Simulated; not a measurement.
# Lu₃AlN₄: from a guess to a relaxed structure

All numbers below come from an electronic-structure code, DFT PBE, scalar-relativistic, plane waves, PAW. Cutoff 420 eV, Gaussian smearing, Γ-centred meshes. Cell and atoms relax first on a coarse mesh, the cell is then made exact in the group found at 0.06 to 0.08 Å, and last on a converged mesh; the steps can't lower the symmetry of their start. No spin polarisation.

A trial structure of Lu₃AlN₄ was built thus: species swapped into a database cell of CaCd3O4 (P4/mmm, No. 123), with Al on the Ca sites, Lu on the Cd sites and N on the O sites. Its size is a rough estimate.

```
CELL_PARAMETERS angstrom
3.32376 0.00000 0.00000
0.00000 3.32376 0.00000
0.00000 0.00000 9.33319
ATOMIC_POSITIONS crystal
Lu 0.50000 0.50000 0.74753
Lu 0.00000 0.00000 0.50000
Lu 0.50000 0.50000 0.25247
Al 0.00000 0.00000 0.00000
N 0.00000 0.00000 0.25170
N 0.50000 0.50000 0.00000
N 0.00000 0.00000 0.74830
N 0.50000 0.50000 0.50000
```

Formation energies are uncorrected and refer to the elements' standard structures at the same level (N₂ as a molecule).

Question: Which structure results?

Answer: The symmetry stays P4/mmm (No. 123). The volume per atom shrinks by 2.6 %, from 12.9 to 12.6 Å³. The shortest distance goes from 2.31 Å (Lu–N) to 2.11 Å (Al–N). Conventional cell: a = 3.310 Å, c = 9.169 Å. Around Lu on a site of symmetry 4mm lie 1 N at 2.17 Å, 5 N at 2.34–2.41 Å and 4 Al at 3.19 Å; around Lu on a site of symmetry 4/mmm lie 6 N at 2.34–2.47 Å; Al has 2 N at 2.11 Å, 4 N at 2.34 Å and 8 Lu at 3.19 Å; N on a site of symmetry 4mm has 1 Al at 2.11 Å and 5 Lu at 2.34–2.47 Å; N on a site of symmetry 4/mmm has 2 Lu at 2.17 Å and 4 Al at 2.34 Å; 1 more site not described.

```
Lu Al N
1.0
     3.30984    0.00000    0.00000
     0.00000    3.30984    0.00000
     0.00000    0.00000    9.16855
Lu Al N
3 1 4
Direct
  0.50000 0.50000 0.76305
  0.00000 0.00000 0.50000
  0.50000 0.50000 0.23695
  0.00000 0.00000 0.00000
  0.00000 0.00000 0.23045
  0.50000 0.50000 0.00000
  0.00000 0.00000 0.76955
  0.50000 0.50000 0.50000
```

Question: How does it come out in energy, and is it a metal?

Answer:

| Item | Value |
| --- | --- |
| Energy over the elements | −1.436 eV/atom |
| Gap on the 10×10×4 mesh of the 8-atom cell | 0.08 eV |

The last run used Gaussian smearing of 0.01 eV. Kohn–Sham gaps at this level usually fall short of measured ones. Small gaps are read on the mesh alone, and bands can cross between its points. Symmetry constrained the relaxation, so the result can be a saddle point. Another cell of the same search, in R-3m, lies 53 meV/atom lower, so this cell isn't the stable form at this level.

Run times: 3 of the runs behind this (PBE cell relaxation; inputs of 8 atoms) took 37 s to 7 min of wall time each, on one thread of AMD EPYC 7R43 (Zen 3). Launch command: `dft run input.yaml --threads 1 --pin off --max-ram 2560MiB --backend cpu --events-out ev --progress --plain --runs-dir out`. The hosts were shared with other jobs. The program was a development build.
